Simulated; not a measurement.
GeFBr (Janus 1T monolayer) at its r2SCAN geometry, run at 4 levels of theory. The calculation is non-magnetic, and the structure need not be a phase that has been made.

The LDA input:
```yaml
crystal:
  lattice:
    - [3.7721262777, 0.0, 0.0]
    - [-1.8860631388, 3.2667571828, 0.0]
    - [0.0, 0.0, 28.6245324184]
  atoms:
    - { symbol: Ge, position: [0.0, 0.0, 0.3259754643] }
    - { symbol: F, position: [0.3333333333, 0.6666666667, 0.351905607] }
    - { symbol: Br, position: [0.6666666667, 0.3333333333, 0.2653657773] }
  periodic: [true, true, false]
kpoints:
  mp_grid: { grid: [12, 12, 1] }
  band_path:
    path:
      - [0.0, 0.0, 0.0]
      - [0.5, 0.0, 0.0]
      - [0.3333333333, 0.3333333333, 0.0]
      - [0.0, 0.25, 0.0]
    npoints: 1
hamiltonian:
  xc: lda
scf:
  occupations: { method: fixed }
  n_extra_bands: 4
output:
  forces: true
  stress: true
  eigenvalues: true
```

Main results, then, where recorded, the levels near the gap in eV from the Fermi energy (columns number the bands from 0), one row a point of the path (Γ, M, K, Γ–M (0.50)):
```
Crystal: 3 atoms, lattice volume = 352.729 Å³
Symmetry: 6 space group operations
Space group: P3m1 (ITA 156)
```
```
Basis set: ecut = 420 eV, 6875 PW (Γ)
k-points: 19 of 144 (time reversal used)
SCF 1 converged in 8 iterations: F = -7703.885741 eV  dr2 = 2.76e-8
Free energy (F): -7703.885741 eV
Fermi energy:    -6.978241 eV
--- Forces (eV/Å), atoms counted from 1 ---
  atom   1  Ge      0.00000      0.00000    -0.09853
  atom   2  F       0.00000      0.00000    -0.17849
  atom   3  Br      0.00000      0.00000      0.27544
--- 2D stress c σ (N/m, compression-positive) ---
       -1.917417       0.000000       0.000000
        0.000000      -1.917417       0.000000
        0.000000       0.000000       0.000000
  P = ½ c Tr σ = -1.9174 N/m
```
```tsv
band_9	band_10	band_11	band_12	band_13	band_14	band_15	band_16
-3.536	-2.618	-0.705	-0.520	-0.520	2.993	5.074	5.074
-3.988	-2.744	-1.633	-1.082	-0.579	3.750	4.689	5.884
-3.657	-3.160	-1.935	-1.428	0.000	4.406	4.707	5.484
-3.769	-2.406	-1.886	-0.827	-0.236	3.309	5.030	5.554
```

LDA gives an indirect gap of 2.99 eV, from K to Γ; the least direct gap is 3.51 eV at Γ.

PBE+SOC. Against the first input these blocks differ (the band path and keys that only write files left aside):
```yaml
hamiltonian:
  xc: pbe
scf:
  occupations: { method: fixed }
  n_extra_bands: 8
magnetization:
  noncollinear: true
  spin_orbit: true
```

```
Basis set: ecut = 420 eV, 6875 PW (Γ)
k-points: 19 of 144 (time reversal used)
SCF 1 converged in 9 iterations: F = -7887.790451 eV  dr2 = 2.03e-8
Free energy (F): -7887.790451 eV
Fermi energy:    -6.594115 eV
--- Forces (eV/Å), atoms counted from 1 ---
  atom   1  Ge      0.00000      0.00000      0.01012
  atom   2  F       0.00000      0.00000      0.17914
  atom   3  Br      0.00000      0.00000    -0.18931
--- 2D stress c σ (N/m, compression-positive) ---
        0.793873       0.000000       0.000000
        0.000000       0.793873       0.000000
        0.000000       0.000000       0.000000
  P = ½ c Tr σ = 0.7939 N/m
```
```tsv
band_18	band_19	band_20	band_21	band_22	band_23	band_24	band_25	band_26	band_27	band_28	band_29	band_30	band_31	band_32	band_33
-3.561	-3.561	-2.685	-2.685	-1.045	-1.045	-0.612	-0.612	-0.492	-0.492	3.009	3.009	4.977	4.977	5.189	5.189
-4.029	-4.029	-2.825	-2.825	-1.802	-1.802	-1.195	-1.195	-0.603	-0.603	3.744	3.744	4.682	4.682	5.883	5.883
-3.753	-3.694	-3.296	-3.193	-2.165	-1.950	-1.566	-1.527	-0.102	0.000	4.321	4.444	4.631	4.727	5.465	5.562
-3.813	-3.810	-2.500	-2.487	-2.139	-1.886	-1.023	-0.938	-0.367	-0.223	3.251	3.355	4.985	5.072	5.558	5.571
```

The PBE+SOC gap is indirect, 3.01 eV (K to Γ), below the direct gap of 3.47 eV at Γ–M (0.50 of the way from Γ). With the atoms held, the mean in-plane stress is +0.79 N/m (compression positive).

Q: In the first input these blocks are replaced (the band path and keys that only write files left aside):
```yaml
hamiltonian:
  xc: r2scan
```
What comes out?

A:
```
Basis set: ecut = 500 eV, 8853 PW (Γ)
k-points: 19 of 144 (time reversal used)
SCF 1 converged in 9 iterations: F = -7906.087183 eV  dr2 = 1.26e-8
Free energy (F): -7906.087183 eV
Fermi energy:    -6.899258 eV
--- Forces (eV/Å), atoms counted from 1 ---
  atom   1  Ge      0.00000      0.00000    -0.00006
  atom   2  F       0.00000      0.00000      0.00014
  atom   3  Br      0.00000      0.00000    -0.00011
--- 2D stress c σ (N/m, compression-positive) ---
        0.001742       0.000000       0.000000
        0.000000       0.001742       0.000000
        0.000000       0.000000       0.000000
  P = ½ c Tr σ = 0.0017 N/m
```
```tsv
band_9	band_10	band_11	band_12	band_13	band_14	band_15	band_16
-3.737	-2.831	-0.790	-0.749	-0.749	3.418	5.461	5.461
-4.179	-2.979	-1.865	-1.310	-0.566	4.132	5.052	6.287
-3.869	-3.366	-2.164	-1.665	0.000	4.805	4.990	5.952
-3.964	-2.625	-2.099	-1.053	-0.290	3.662	5.482	5.948
```
The r2SCAN gap is indirect, 3.42 eV (K to Γ), below the direct gap of 3.95 eV at Γ–M (0.50 of the way from Γ). The mean stress is close to zero (0.00 N/m).

Q: In the first input these blocks are replaced (the band path and keys that only write files left aside):
```yaml
kpoints:
  mp_grid: { grid: [6, 6, 1] }
hamiltonian:
  xc: pbe0
```
What comes out?

A:
```
Basis set: ecut = 420 eV, 6875 PW (Γ)
k-points: 7 of 36 (time reversal used)
SCF 1 stopped early in 4 iterations: F = -7887.328163 eV  dr2 = 1.48e-4
Exchange kernel: α = 0.2500, full range, Wigner–Seitz truncation, v(0) = 18552.9119 eV·Å³, q-mesh 6×6×1
SCF 2 stopped early in 8 iterations: F = -7889.545003 eV  dr2 = 2.86e-6
hybrid outer 1: dexx = +1.509e-2 eV, tail = 8.36e-5 eV
SCF 3 converged in 6 iterations: F = -7889.545163 eV  dr2 = 7.47e-10
hybrid outer 2: dexx = +6.959e-7 eV, tail = 3.39e-8 eV, Δε = 3.81e-3 eV, ΔF = 1.28e-2 eV/Å
SCF 4 converged in 2 iterations: F = -7889.545164 eV  dr2 = 1.57e-10
hybrid outer 3: dexx = +3.779e-10 eV, tail = 4.08e-10 eV, Δε = 8.05e-5 eV, ΔF = 1.65e-4 eV/Å
Free energy (F): -7889.545164 eV
Fermi energy:    -7.726012 eV
--- Forces (eV/Å), atoms counted from 1 ---
  atom   1  Ge      0.00000      0.00000    -0.03530
  atom   2  F       0.00000      0.00000      0.02853
  atom   3  Br      0.00000      0.00000      0.00677
--- 2D stress c σ (N/m, compression-positive) ---
        0.146913       0.000000       0.000000
        0.000000       0.146913       0.000000
        0.000000       0.000000       0.000000
  P = ½ c Tr σ = 0.1469 N/m
```
```tsv
band_9	band_10	band_11	band_12	band_13	band_14	band_15	band_16
-4.390	-3.419	-0.699	-0.665	-0.665	4.802	7.042	7.042
-4.818	-3.509	-1.940	-1.305	-0.603	5.593	6.555	7.904
-4.464	-3.702	-2.374	-1.728	0.000	6.273	6.575	7.492
-4.609	-3.103	-2.187	-1.013	-0.222	5.098	6.974	7.555
```
PBE0 gives an indirect gap of 4.80 eV, from K to Γ; the least direct gap is 5.32 eV at Γ–M (0.50 of the way from Γ). The mean stress, +0.1 N/m, is small, and the program warns that its thresholds are loose for a hybrid's stress.

Small level splittings and stresses of the hybrids carry the error of their coarser meshes.

Totals of different functionals, or with and without spin-orbit coupling, can't be compared.

Only the levels marked +SOC include spin-orbit coupling.

For some runs the program warns that the potential is rough where the density is thin, which bears on empty states near the vacuum.

Cost: 7 timed runs behind this (inputs of 3 atoms) needed 2.5 to 73 s of wall time each (median 12 s), on 4 threads of Intel Xeon 6975P-C (Granite Rapids). For example: LDA single point, 2.5 s; PBE band structure, 3.6 s; r2SCAN single point, 6.3 s; PBE relaxation, 24 s; r2SCAN relaxation, 27 s; PBE0 single point, 73 s. Launch command: `dft run input.yaml --threads 4 --pin off --max-ram 5529MiB --backend cpu --events-out ev --progress --plain --runs-dir out`. The times give a sense of scale, and aren't a controlled comparison. The hosts were shared, so the times are rough. The program was a development build.
